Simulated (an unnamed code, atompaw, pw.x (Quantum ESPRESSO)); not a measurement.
gallium (Ga): does the PAW (atompaw) potential hold in the solid?

```json
{"Element": "Ga", "Generator": "atompaw 4.2.0.5", "Type": "PAW", "Functional": "LDA (PW92)", "Relativity": "scalar-relativistic", "Frozen core": "[Ar] 3d10", "Valence charge": "3", "Reference configuration": "4s2 4p1", "Partial waves": "4s (bound): rc 1.90 bohr; 4s channel at 2.7 Ry: rc 2.30 bohr; 4p (bound): rc 2.30 bohr; 4p channel at 4.8 Ry: rc 2.30 bohr; 4d channel at 0.35 Ry: rc 2.05 bohr; 4d channel at 3.1 Ry: rc 2.30 bohr", "Local potential": "bessel scheme, radius 2.15 bohr", "Core correction": "smooth core density matched at 2.00 bohr", "Augmentation charge": "besselshape compensation charge, radius 2.15 bohr; PAW radius 2.30 bohr; waves and projectors: custom polynom vanderbiltortho"}
```

Atomic tests: cutoffs needed: 10 Ry and 18 Ry (the cutoffs (Ry, on a coarse ladder) from which the occupation-weighted sum of valence levels, in a spherical-Bessel basis at the reference potential, stays within 10 and 1 mRy of its value at 400 Ry); ghost test: no extra level below or beside the all-electron valence levels (s, p, d, f tested) (spherical-Bessel basis up to 400 Ry, 20 bohr box); lowest eigenvalue of the overlap operator: 0.09 (s channel).

Crystal test: diamond Ga in pw.x 7.5, no spin, 8³ k-points, Fermi–Dirac smearing 0.01 Ry, cutoffs 40/400 Ry. The reference is all-electron LAPW (unnamed code) with the same functional, mesh and smearing; V0 and B0 come from Birch–Murnaghan fits to the pressures at five volumes. Errors are pseudo minus all-electron; Δ is the rms difference of the E(V) curves that follow from these fits, minima aligned, over ±6 % about the mean V0. Mesh and smearing are coarse, so the numbers serve the comparison and aren't converged zero-temperature values; the lattice is a test structure that the element need not adopt.

All-electron: a0 = 5.683 Å (V0 = 22.94 Å³/atom), B0 = 48.4 GPa.

Task: How far does the potential miss the all-electron equation of state?

Result: mean pressure error (GPa): +0.02; a0 (Å): 5.684; a0 error (%): +0.02; B0 error (%): -0.8; Δ (meV/atom): 0.1. The logarithmic derivative shows an extra or strongly shifted pseudo pole above the reference energy (d near 1.62 Ry).

| V (Å³/atom) | P all-electron (GPa) | P pseudo (GPa) |
| --- | --- | --- |
| 21.773 | 2.85 | 2.85 |
| 22.346 | 1.35 | 1.36 |
| 22.919 | 0.04 | 0.07 |
| 23.492 | -1.09 | -1.06 |
| 24.065 | -2.07 | -2.04 |

Task: At the middle volume, how do free energy and pressure move when the wave cutoff is lowered (ecutrho held at 400 Ry)?

Result:

```
cutoff (Ry)  shift of F (meV/atom)  shift of P (GPa)
         18                   +7.1             -0.02
         24                   +3.8             -0.05
         32                   +0.6             -0.01
```

The run at the middle volume (29 k-points, 6 iterations) took about 6.8 s on one core of a shared host (Intel(R) Xeon(R) 6975P-C, 192 threads, 378 GiB, load 33).
